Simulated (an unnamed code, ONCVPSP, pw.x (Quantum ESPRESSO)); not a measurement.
## Mn (Z = 25): does the ONCV potential hold in the solid?

| Quantity | Value |
| --- | --- |
| Element | manganese |
| Generator | ONCVPSP 4.0.1.1 (patched build) |
| Type | optimised norm-conserving Vanderbilt (ONCV) |
| Functional | PBEsol |
| Relativity | scalar-relativistic |
| Frozen core | [Ar] |
| Valence charge | 7 |
| Reference configuration | 3d5 4s2 |
| Partial waves | 4s: rc 2.65 bohr, ncon 5, nbas 10, qcut 1.9 1/bohr, 2 projectors, debl 0.4 Ha; p scattering state at 0.39 Ha: rc 2.35 bohr, ncon 3, nbas 7, qcut 4 1/bohr, 1 projector; 3d: rc 2.05 bohr, ncon 4, nbas 9, qcut 7.2 1/bohr, 1 projector |
| Local potential | polynomial inside 1.75 bohr (lpopt 5, dvloc0 4 Ha) |
| Core correction | Teter function fitted to the true core (icmod 2), fcfact 0.35 |

In the p channel the program set the typed energies aside and used 0.050 Ha.

Crystal test: bcc Mn in pw.x 7.5, no spin, 17³ k-points, Fermi–Dirac smearing 0.01 Ry, cutoffs 90/360 Ry. The reference is all-electron LAPW (unnamed code) with the same functional, mesh and smearing; V0 and B0 come from Birch–Murnaghan fits to the pressures at five volumes. Errors are pseudo minus all-electron; Δ is the rms difference of the E(V) curves that follow from these fits, minima aligned, over ±6 % about the mean V0. Mesh and smearing are coarse, so the numbers serve the comparison and aren't converged zero-temperature values; the lattice is a test structure that the element need not adopt. Spin polarisation and strong correlation are left out, which matters for this element.

| V (Å³/atom) | P all-electron (GPa) | P pseudo (GPa) |
| --- | --- | --- |
| 9.888 | 18.00 | 23.75 |
| 10.148 | 8.65 | 13.88 |
| 10.408 | 0.50 | 5.25 |
| 10.668 | -6.62 | -2.30 |
| 10.928 | -12.82 | -8.89 |

All-electron: a0 = 2.752 Å (V0 = 10.43 Å³/atom), B0 = 302.1 GPa.

Pseudopotential: mean pressure error (GPa): +4.79; a0 (Å): 2.766; a0 error (%): +0.51; B0 error (%): -0.9; Δ (meV/atom): 10.6. The largest radius (2.65 bohr) exceeds half the bond length (2.25 bohr), so the spheres overlap, which is one possible source of error among others. This is a poor potential for the solid.

Question: At the middle volume, how do free energy and pressure move when the wave cutoff is lowered (ecutrho kept at four times it)?

Answer:

```
cutoff (Ry)  shift of F (meV/atom)  shift of P (GPa)
         40                 +545.5            -68.29
         54                  +43.0             +1.00
         72                  +23.7             -0.69
```

The run at the middle volume (165 k-points, 7 iterations) took about 35 s on one core of a shared host (Neoverse-N1, 64 threads, 124 GiB, load 60).
